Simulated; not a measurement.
Computed with an electronic-structure code, DFT PBE, scalar-relativistic, plane waves, PAW. All cells share a 420 eV cutoff and Γ-centred k meshes spaced about 0.3 Å⁻¹ or finer (0.25 for metals, 2π included). No spin polarisation in the final relaxations.

All energies are static (0 K, no zero-point motion). All come from trial cells, and lower structures may exist.

Question: These unrelaxed guesses for Zr₃AlN₃ are each relaxed within their symmetry. Order them by the energy at which they end, lowest first.
A.

```
CELL_PARAMETERS angstrom
3.20000 0.00000 0.00000
-1.60000 2.77128 0.00000
0.00000 0.00000 10.40000
ATOMIC_POSITIONS crystal
Zr 0.33333 0.66667 0.75000
Zr 0.66667 0.33333 0.50000
Zr 0.33333 0.66667 0.25000
Al 0.00000 0.00000 0.00000
N 0.66667 0.33333 0.88000
N 0.00000 0.00000 0.62500
N 0.00000 0.00000 0.37500
```

B.

```
CELL_PARAMETERS angstrom
3.39772 0.00000 0.00000
0.00000 3.39772 0.00000
0.00000 0.00000 7.86261
ATOMIC_POSITIONS crystal
Zr 0.50000 0.50000 0.27780
Zr 0.50000 0.50000 0.72220
Zr 0.00000 0.00000 0.00000
Al 0.00000 0.00000 0.50000
N 0.00000 0.00000 0.33540
N 0.00000 0.00000 0.66460
N 0.50000 0.50000 0.00000
```

C.

```
CELL_PARAMETERS angstrom
3.20000 0.00000 0.00000
-1.60000 2.77128 0.00000
0.00000 0.00000 10.40000
ATOMIC_POSITIONS crystal
Zr 0.33333 0.66667 0.78000
Zr 0.33333 0.66667 0.22000
Zr 0.00000 0.00000 0.50000
Al 0.00000 0.00000 0.00000
N 0.33333 0.66667 0.00000
N 0.66667 0.33333 0.63000
N 0.66667 0.33333 0.37000
```

Answer: B (ends in P4/mmm, 0 meV/atom), C (ends in P-6m2, 70 meV/atom), A (ends in P3m1, 96 meV/atom).

With atoms moved at random, P4/mmm, P-6m2 and P3m1 came back. Some candidate types were left out of the draw beforehand, so a known form may be missing.

Timing: 6 of the runs behind this (PBE cell relaxation; inputs of 7 atoms) needed 12 s to 2.3 min of wall time each (median 50 s), on one thread of Arm Neoverse V2. Launch command: `dft run input.yaml --threads 1 --pin off --max-ram 2560MiB --backend cpu --events-out ev --progress --plain --runs-dir out`. The hosts were shared, and the program was a development build.
